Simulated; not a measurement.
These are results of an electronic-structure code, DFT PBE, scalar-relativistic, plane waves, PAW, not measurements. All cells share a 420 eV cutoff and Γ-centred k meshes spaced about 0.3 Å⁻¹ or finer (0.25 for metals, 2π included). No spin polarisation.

Temperature and zero-point effects are left out.

Compare these two cells of Cs3LuO3, each relaxed at this level.

A.

```
Cs Lu O
1.0
    -2.35788    3.82682    5.53073
     2.35788   -3.82682    5.53073
     2.35788    3.82682   -5.53073
Cs Lu O
3 1 3
Direct
  0.26644 0.76644 0.50000
  0.73356 0.23356 0.50000
  0.50000 0.50000 0.00000
  0.00000 0.00000 0.00000
  0.27491 0.00000 0.27491
  0.72509 0.00000 0.72509
  0.00000 0.50000 0.50000
```

B.

```
Cs Lu O
1.0
     5.54491    0.00000    0.00000
     0.00000    5.54491    0.00000
     0.00000    0.00000    5.54491
Cs Lu O
3 1 3
Direct
  0.00000 0.50000 0.00000
  0.00000 0.00000 0.50000
  0.50000 0.00000 0.00000
  0.50000 0.50000 0.50000
  0.50000 0.00000 0.50000
  0.50000 0.50000 0.00000
  0.00000 0.50000 0.50000
```

Problem. Which is lower in energy, and by how much?

Solution. A is lower, by 189 meV/atom. A has space group Immm (No. 71), 28.5 Å³/atom and no gap on its mesh; B has space group Pm-3m (No. 221), 24.4 Å³/atom and a gap of 0.79 eV. Counting O atoms around Cs and Lu (those within 1.25 times the shortest such distance or 1.15 times the sum of covalent radii; a plus sign parts nearer from farther groups; a slash parts the counts of unlike sites), A has Cs 3/4, Lu 2+2 and B has Cs 4, Lu 6. The lower one is the more open, so pressure narrows the difference. In A, Cs on a site of symmetry mm2 has 3 O at 2.95–3.11 Å, 2 Cs at 3.50 Å, 2 Lu at 3.77 Å, 4 O at 4.32 Å, 6 Cs at 4.51–4.72 Å and 2 Lu at 4.62 Å; Lu has 2 O at 2.10 Å, 2 O at 2.36 Å, 4 Cs at 3.77 Å and 8 Cs at 4.49–4.62 Å; O on a site of symmetry m2m is surrounded by 1 Lu at 2.10 Å, 2 Cs at 2.92 Å and 2 Cs at 3.11 Å; 2 more sites not described. In B, around Cs lie 4 O at 2.77 Å, 4 Lu at 3.92 Å and 8 Cs at 3.92 Å; around Lu lie 6 O at 2.77 Å and 12 Cs at 3.92 Å; O is surrounded by 2 Lu at 2.77 Å and 4 Cs at 2.77 Å. Both come from trial cells of a structure search, whose lowest cell (P1, 27.6 Å³/atom) lies 0.53 eV/atom below the lower of the two.

Kohn–Sham gaps at this level usually fall short of measured ones. With atoms moved at random, A (by 0.53 eV/atom) fell into a lower structure. B had no clear such test and can be a saddle point. Some structure types and database cells were kept out of the candidates from the start, so a known form may be missing.

Wall times, where recorded: PBE cell relaxation (3 runs, 7 atoms), 89 s to 7.1 min each on 1 to 4 threads; PBE phonon run, 20 min on 3 threads. They ran on Arm Neoverse V1. Launch command of the longest: `dft run input.yaml --threads 3 --pin off --max-ram 7680MiB --backend cpu --events-out ev --progress --plain --runs-dir out`. This isn't a like-for-like benchmark. The hosts were shared with other jobs. The program was a development build.
